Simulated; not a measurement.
All numbers below come from DFT PBE, scalar-relativistic, plane waves, PAW. All cells share a 420 eV cutoff and Γ-centred k meshes spaced at most about 0.3 Å⁻¹ (about 0.25 or finer for metals, 2π included). No spin polarisation.

All energies are static (0 K, no zero-point motion).

Two relaxed structures of Li2ZrO2:

A.

```yaml
crystal:
  lattice:
    - [-1.49108, 1.49108, 5.09867]
    - [1.49108, -1.49108, 5.09867]
    - [1.49108, 1.49108, -5.09867]
  atoms:
    - { symbol: Li, position: [0.75000, 0.25000, 0.50000] }
    - { symbol: Li, position: [0.25000, 0.75000, 0.50000] }
    - { symbol: Zr, position: [0.00000, 0.00000, 0.00000] }
    - { symbol: O, position: [0.62614, 0.62614, 0.00000] }
    - { symbol: O, position: [0.37386, 0.37386, 0.00000] }
```

B.

```yaml
crystal:
  lattice:
    - [3.28537, 0.00000, 0.00000]
    - [-1.64268, 2.84521, 0.00000]
    - [0.00000, 0.00000, 18.37781]
  atoms:
    - { symbol: Li, position: [0.00000, 0.00000, 0.61788] }
    - { symbol: Li, position: [0.00000, 0.00000, 0.38212] }
    - { symbol: Li, position: [0.00000, 0.00000, 0.11788] }
    - { symbol: Li, position: [0.00000, 0.00000, 0.88212] }
    - { symbol: Zr, position: [0.66667, 0.33333, 0.75000] }
    - { symbol: Zr, position: [0.33333, 0.66667, 0.25000] }
    - { symbol: O, position: [0.66667, 0.33333, 0.85842] }
    - { symbol: O, position: [0.33333, 0.66667, 0.14158] }
    - { symbol: O, position: [0.33333, 0.66667, 0.35842] }
    - { symbol: O, position: [0.66667, 0.33333, 0.64158] }
```

Question: Which would you expect to be lower, and how large is the difference?

Answer: B is lower, by 118 meV/atom. A has space group I4/mmm (No. 139), 9.1 Å³/atom and no gap on its mesh; B has space group P6_3/mmc (No. 194), 17.2 Å³/atom and no gap. Counting O atoms around Li and Zr (those within 1.25 times the shortest such distance or 1.15 times the sum of covalent radii, 1.27 where that leaves under three), A has Li 4, Zr 8 and B has Li 3, Zr 2. In A, Li is surrounded by 4 O at 1.95 Å, 4 Li at 2.11 Å and 4 Zr at 2.95 Å; around Zr lie 8 O at 2.47 Å, 8 Li at 2.95 Å and 4 Zr at 2.98 Å; O is surrounded by 4 Li at 1.95 Å and 4 Zr at 2.47 Å. In B, Li has 3 O at 1.95 Å and 3 Zr at 3.08 Å; Zr is surrounded by 2 O at 1.99 Å and 6 Li at 3.08 Å; O has 3 Li at 1.95 Å and 1 Zr at 1.99 Å. Both come from invented guesses. The lowest form computed isn't among them: it has space group P-3m1 (No. 164), 9.7 Å³/atom and lies 163 meV/atom below the best shown.

No dispersion correction is applied, so the spacing and binding between layers, chains or molecules are poorly described (P6_3/mmc), and this can change margins and order among such cells. Cells relaxed within their symmetry can be saddle points. Some candidate types were left out of the draw beforehand, so a known form may be missing.
